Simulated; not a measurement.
A crystal relaxed with r2SCAN in a plane-wave code has space group I-42m (No. 121) and a = 4.402 Å, c = 8.800 Å.

| atom | site | x | y | z |
| --- | --- | --- | --- | --- |
| Al | 4d | 0.0000 | 0.5000 | 0.2500 |
| N | 8i | 0.2436 | 0.7564 | 0.3722 |
| Al | 2b | 0.5000 | 0.5000 | 0.0000 |
| Xx | 2a | 0.0000 | 0.0000 | 0.0000 |

r2SCAN gives an indirect gap of 3.98 eV, from Γ to M; the least direct gap is 3.99 eV at Γ. Least and direct gap differ so little that the kind isn't settled. The lowest empty level at Γ lies only 11 meV higher, so the place of the conduction bottom isn't settled. The HSE06 gap is indirect, 4.61 eV (Γ to M), below the direct gap of 4.62 eV at Γ. Least and direct gap differ so little that the kind isn't settled. The lowest empty level at Γ lies only 11 meV higher, so the place of the conduction bottom isn't settled. Meshes: r2SCAN 8×8×8, HSE06 6×6×6. r2SCAN's ε∞ is 4.5 in all directions.

Question: Which element is Xx?
A. Tl
B. Ga
C. In
D. B

Answer: B. Xx is Ga: Al₃GaN₄, ordered on the zincblende lattice (I-42m) with 8 atoms a cell. Around Al lie 4 N at 1.89 Å; around N lie 3 Al at 1.89 Å and 1 Ga at 1.95 Å; around Ga lie 4 N at 1.95 Å.

No spin polarisation and no zero-point or thermal motion; the cell was built from a prototype and may be hypothetical.

Time and hardware: 7 timed runs behind this (inputs of 8 atoms) needed 5.5 s to 2.2 min of wall time each (median 30 s), on 4 threads of Arm Neoverse V2. Among them: r2SCAN single point, 10 s; r2SCAN relaxation, 30 s; HSE06 single point, 2.2 min. Each time covers all that its run computed. The hosts were shared, so the times are rough. The program was a development build.
